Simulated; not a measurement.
Kick test of a cell of Ta2AlN3

The structure comes from a generated guess, relaxed at this level; another structure or a mixture of phases may lie lower.

Method: DFT PBE, scalar-relativistic, plane waves, PAW. Plane waves to 420 eV, a k mesh through Γ of 12×12×6 on the computed 6-atom cell and Gaussian smearing (0.10 eV); no spin polarisation.

The cell below (6 atoms, space group P-3m1 (No. 164)) is relaxed within its symmetry.

```
CELL_PARAMETERS angstrom
2.94098 0.00000 0.00000
-1.47049 2.54696 0.00000
0.00000 0.00000 8.05171
ATOMIC_POSITIONS crystal
Ta 0.33333 0.66667 0.67376
Ta 0.66667 0.33333 0.32624
Al 0.00000 0.00000 0.00000
N 0.00000 0.00000 0.50000
N 0.33333 0.66667 0.14099
N 0.66667 0.33333 0.85901
```

For the test a repeat of it with 12 atoms (edges 2.94, 5.09, 8.05 Å) was strained at random (σ = 1.5 % a component), the atoms were moved at random (σ = 0.10 Å), and all was relaxed again on a coarse 8×4×4 mesh (in the run’s order of axes) with 0.20 eV smearing, with no symmetry imposed.

Spin–orbit coupling, which can matter for Ta, is left out.

Question: Does it come back?

Answer: It doesn't return. The energy falls by 13 meV/atom on that mesh, the volume changes by 0.7 %, and the end has space group P2_1/m (No. 11) at a loose tolerance. Relaxed again on an 8×12×6 mesh with 0.10 eV smearing, the new structure lies 19 meV/atom below the first (mesh in the axes of the run's cell; the cell below is made exact in the group named). Space group P2_1/m (No. 11), monoclinic, a = 5.188 Å, b = 2.944 Å, c = 7.964 Å, β = 90.5°. Ta on its first site has 6 N at 2.19–2.34 Å, 2 Ta at 2.74 Å, 2 Ta at 2.94 Å and 3 Al at 3.06–3.12 Å; around Ta on its second site lie 6 N at 2.20–2.28 Å, 2 Ta at 2.74 Å, 2 Ta at 2.94 Å and 3 Al at 3.14–3.17 Å; around Al lie 6 N at 2.04–2.13 Å, 6 Al at 2.94–3.01 Å and 6 Ta at 3.06–3.17 Å; N on its first site is surrounded by 6 Ta at 2.19–2.24 Å; 2 more sites not described.

```cif
data_structure
_symmetry_space_group_name_H-M 'P 1'
_symmetry_Int_Tables_number 1
_cell_length_a 5.1883
_cell_length_b 2.9441
_cell_length_c 7.9638
_cell_angle_alpha 90.000
_cell_angle_beta 90.492
_cell_angle_gamma 90.000
_cell_volume 121.64
loop_
_atom_site_label
_atom_site_type_symbol
_atom_site_fract_x
_atom_site_fract_y
_atom_site_fract_z
_atom_site_occupancy
Ta1 Ta 0.94515 0.25000 0.67505 1
Ta2 Ta 0.39127 0.75000 0.66967 1
Ta3 Ta 0.05485 0.75000 0.32495 1
Ta4 Ta 0.60873 0.25000 0.33033 1
Al1 Al 0.74750 0.75000 0.99519 1
Al2 Al 0.25250 0.25000 0.00481 1
N1 N 0.25627 0.25000 0.48088 1
N2 N 0.74373 0.75000 0.51912 1
N3 N 0.91496 0.25000 0.13540 1
N4 N 0.41407 0.75000 0.15021 1
N5 N 0.08504 0.75000 0.86460 1
N6 N 0.58593 0.25000 0.84979 1
```

Wall times, where recorded: PBE single point (12 atoms), 8.4 s; PBE cell relaxation (3 runs, 6 to 12 atoms), 67 s to 5.1 min each. They ran on one thread of Intel Xeon 6975P-C (Granite Rapids). Launch command: `dft run input.yaml --threads 1 --pin off --max-ram 2560MiB --backend cpu --events-out ev --progress --plain --runs-dir out`. The times give a sense of scale, and aren't a controlled comparison. The hosts were shared, and the program was a development build.
